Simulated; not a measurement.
Structure search: one ScTiSe3 candidate

Computed with DFT PBE, scalar-relativistic, plane waves, PAW. Cutoff 420 eV, Gaussian smearing, Γ-centred meshes. Cell and atoms relax first on a coarse mesh, the cell is then made exact in the group found at 0.06 to 0.08 Å, and last on a converged mesh; the steps can't lower the symmetry of their start. Collinear spin, starting moments Ti 1.0 μB.

A trial structure of ScTiSe3 was built thus: species swapped into a database cell of CoBiO3 (P4mm, No. 99), with Ti on the Co sites, Sc on the Bi sites and Se on the O sites. The dimensions are guesses.

Space group P4mm (No. 99). a = 4.454 Å, b = 4.454 Å, c = 4.808 Å, α = 90.00°, β = 90.00°, γ = 90.00°
```tsv
atom	site	symmetry	x	y	z
Sc	1a	4mm	0.0000	0.0000	0.0510
Ti	1b	4mm	0.5000	0.5000	0.6228
Se	2c	2mm.	0.5000	0.0000	0.6961
Se	1b	4mm	0.5000	0.5000	0.1626
```

The zero of energy is the elements' standard structures at the same level; no fitted shifts are applied.

Problem. What does it relax into?

Solution. The symmetry stays P4mm (No. 99). The volume per atom grows by 43.7 %, from 19.1 to 27.4 Å³. The shortest distance goes from 2.21 Å (Ti–Se) to 2.37 Å (Ti–Se). The ratio c/a of the conventional cell changes by a factor of 1.23. Conventional cell: a = 4.695 Å, c = 6.219 Å. Sc has 4 Se at 2.71 Å; around Ti lie 1 Se at 2.37 Å and 4 Se at 2.57 Å; Se on a site of symmetry 2mm is surrounded by 2 Ti at 2.57 Å and 2 Sc at 2.71 Å; Se on a site of symmetry 4mm has 1 Ti at 2.37 Å.

```xyz
5
Lattice="4.6945 0.0000 0.0000 0.0000 4.6945 0.0000 0.0000 0.0000 6.2190" Properties=species:S:1:pos:R:3 pbc="T T T"
Sc    0.0000    0.0000    5.9789
Ti    2.3473    2.3473    3.5993
Se    2.3473    0.0000    4.6339
Se    2.3473    2.3473    1.2321
Se    0.0000    2.3473    4.6339
```

Problem. How does it come out in energy, and is it a metal?

Solution.

| Quantity | Value |
| --- | --- |
| Energy over the elements | −0.97 eV/atom |
| Gap on the 8×8×6 mesh of the 5-atom cell | 0 eV (a metal) |
| Net moment per atom | 0.20 μB |
| Moment by site | Sc 0.2; Ti 0.6 μB |

Whether it is stable depends on the other phases of the system, which aren't compared here.

The last run used collinear spin and Gaussian smearing of 0.10 eV. The reference form of Se is held partly by dispersion forces, which this level lacks. The magnetic state reached may not be the lowest. Symmetry constrained the relaxation, so the result can be a saddle point. Site moments count only spheres around the atoms; the net moment includes the space between them.

Timing: 3 of the runs behind this (PBE cell relaxation; inputs of 5 atoms) took 2.3 to 10 min of wall time each, on one thread of Arm Neoverse V2. Launch command: `dft run input.yaml --threads 1 --pin off --max-ram 2560MiB --backend cpu --events-out ev --progress --plain --runs-dir out`. The hosts were shared, and the program was a development build.
